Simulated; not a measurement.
# AlGaN2 polymorphs, one row open

Computed with an electronic-structure code, DFT PBE, scalar-relativistic, plane waves, PAW. All cells share a 420 eV cutoff and Γ-centred k meshes spaced about 0.3 Å⁻¹ or finer (0.25 for metals, 2π included). No spin polarisation.

Temperature and zero-point effects are left out. Rows are sorted by volume; energies count from the lowest form computed. Coordination counts N atoms around Al and Ga (those within 1.25 times the shortest such distance or 1.15 times the sum of covalent radii). The table shows 5 of 6 forms computed.

```
row    form    source  atoms  coordination  V (Å³/atom)  gap on mesh (eV)  ΔE (meV/atom)
  1  Pna2_1  invented     16    Al 4, Ga 4         11.2              2.86              0
  2  Pmc2_1  invented      8    Al 4, Ga 4         11.2              2.84              1
  3   P-4m2  invented      4    Al 4, Ga 4         11.2              2.64              ?
  4    P3m1  invented      8    Al 4, Ga 4         11.2              2.58              5
  5    P3m1  invented      4    Al 4, Ga 4         11.2              2.69              6
```

The cell of row 3:

```
Al Ga N
1.0
     3.16850    0.00000    0.00000
     0.00000    3.16850    0.00000
     0.00000    0.00000    4.46281
Al Ga N
1 1 2
Cartesian
  0.0000 0.0000 0.0000
  1.5842 1.5842 2.2314
  1.5842 0.0000 3.3994
  0.0000 1.5842 1.0634
```

Question: Estimate the missing energy, and say where the row ranks.

Answer: 13 meV/atom, which puts it above row 5, the highest in the table. Counting N atoms around Al and Ga, row 3 and the lowest form (row 1) both have Al 4, Ga 4.

An observed structure of this formula, if there is one, may be missing.

Kohn–Sham gaps at this level usually fall short of measured ones. Cells relaxed within their symmetry can be saddle points. Some candidate types were left out of the draw beforehand, so a known form may be missing.

Timing: 12 of the runs behind this (PBE cell relaxation; inputs of 4 to 16 atoms) took 9.1 s to 5.3 min of wall time each (median 45 s), on one thread of Intel Xeon at 2.5 GHz (Skylake/Cascade Lake). Launch command: `dft run input.yaml --threads 1 --pin off --max-ram 2560MiB --backend cpu --events-out ev --progress --plain --runs-dir out`. The hosts were shared, so the times are rough. The program was a development build.
